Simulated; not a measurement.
As, A15: geometry optimisation

Method: DFT, RPBE, plane waves (420 eV) with PAW, scalar-relativistic. (PAW data from PBE, frozen cores regenerated.)

k-point mesh 5×5×5, Fermi-Dirac smearing 0.1 eV, no spin polarisation. Cell and atoms relax.

Starting structure:

```yaml
crystal:
  lattice:
    - [5.2705306221, 0.0, 0.0]
    - [0.0, 5.2705306221, 0.0]
    - [0.0, 0.0, 5.2705306221]
  atoms:
    - { symbol: As, position: [0.0, 0.0, 0.0] }
    - { symbol: As, position: [0.5, 0.5, 0.5] }
    - { symbol: As, position: [0.25, 0.0, 0.5] }
    - { symbol: As, position: [0.75, 0.0, 0.5] }
    - { symbol: As, position: [0.5, 0.25, 0.0] }
    - { symbol: As, position: [0.5, 0.75, 0.0] }
    - { symbol: As, position: [0.0, 0.5, 0.25] }
    - { symbol: As, position: [0.0, 0.5, 0.75] }
hamiltonian:
  xc: rpbe
  pseudopotentials:
    kind: paw
    paw:
      As: "pseudopotentials/As.paw"
basis:
  ecutwfc: 420
  fft_grid_basis: typed
kpoints:
  mp_grid: { grid: [5, 5, 5], shift: [0, 0, 0] }
magnetization:
  spin_polarized: false
scf:
  occupations: { method: fermi_dirac, width: 0.1 }
relax:
  max_steps: 60
  f_tol: 0.01
  cell: {}
output:
  write_density: true
  write_potential: true
  elf: true
  volumetric_format: npy
```

The pressure at the start is 8.2 GPa. By how much does the volume change?

From 18.30 to 20.09 Å³ per atom, 9.8 %. The final cell has a = 5.437 Å.

How much energy does the relaxation gain?

42.3 meV per atom.

Path of the relaxation (the plane waves are chosen anew near the end, which can shift the energy a little):

```
step  E − E(final) (meV/atom)  V (Å³/atom)  P (GPa)  max force (eV/Å)
   0                    42.26       18.301     8.19             0.000
   1                    11.29       21.110    -3.26             0.000
   2                     0.55       20.227    -0.49             0.000
   3                     0.31       20.076     0.04             0.000
   4                     0.00       20.076     0.06             0.000
   5                     0.00       20.092     0.00             0.000
   6                     0.00       20.092     0.00             0.000
```

Run time: the RPBE relaxation behind this (8 atoms in its input) took 21 s of wall time on 4 threads of Arm Neoverse N1, with a peak memory of 0.61 GiB. The command was `dft run input.yaml --threads 4 --pin off --max-ram 8192MiB --backend cpu --events-out ev --progress --plain --runs-dir out`. The host was shared with other jobs. The program was a development build.
